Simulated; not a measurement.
## Relaxing GeSe₂

Level of theory: DFT PBE, scalar-relativistic, plane waves, PAW. Cutoff 420 eV, Γ-centred k mesh, Gaussian smearing, no spin polarisation in the final step.

GeSe₂ was placed on the sites of a reported ZrH2 cell (I4/mmm, No. 139), with Ge in place of Zr, Se in place of H, at a guessed volume.

```yaml
crystal:
  lattice:
    - [-2.67444, 2.67444, 3.38028]
    - [2.67444, -2.67444, 3.38028]
    - [2.67444, 2.67444, -3.38028]
  atoms:
    - { symbol: Ge, position: [0.00000, 0.00000, 0.00000] }
    - { symbol: Se, position: [0.75000, 0.25000, 0.50000] }
    - { symbol: Se, position: [0.25000, 0.75000, 0.50000] }
```

Cell and atoms relax at zero pressure; the relaxation can't lower the symmetry of the start. After a coarse first stage the cell is made exact in the group found at 0.06 Å.

Formation energies are uncorrected and refer to the elements' standard structures at the same level.

Describe the relaxed structure.

It keeps I4/mmm (No. 139), but not the shape of the type it started on. Conventional cell: a = 5.250 Å, c = 5.371 Å. Ge is coordinated by 8 Se at 2.95 Å; Se is coordinated by 2 Se at 2.69 Å and 4 Ge at 2.95 Å.

```
Ge Se
1.0
    -2.62507    2.62507    2.68553
     2.62507   -2.62507    2.68553
     2.62507    2.62507   -2.68553
Ge Se
1 2
Cartesian
  0.0000 0.0000 0.0000
  0.0000 2.6251 1.3428
  2.6251 0.0000 1.3428
```

What are its volume, energy, density and gap?

The volume per atom is 24.67 Å³, the density is 5.17 g/cm³ and the energy over the elements is 0.07 eV/atom. The gap on the 12×12×12 mesh is 0 eV (a metal).

The final run used a 12×12×12 mesh on its 3-atom cell and 0.10 eV smearing. The k mesh leaves about 4 meV/atom of noise in metals. A structure relaxed within its symmetry needn't be a true minimum.

Cost: 4 runs of about 2.4 core-minutes in all, on Intel Xeon Platinum 8259CL (Skylake/Cascade Lake) (shared hosts).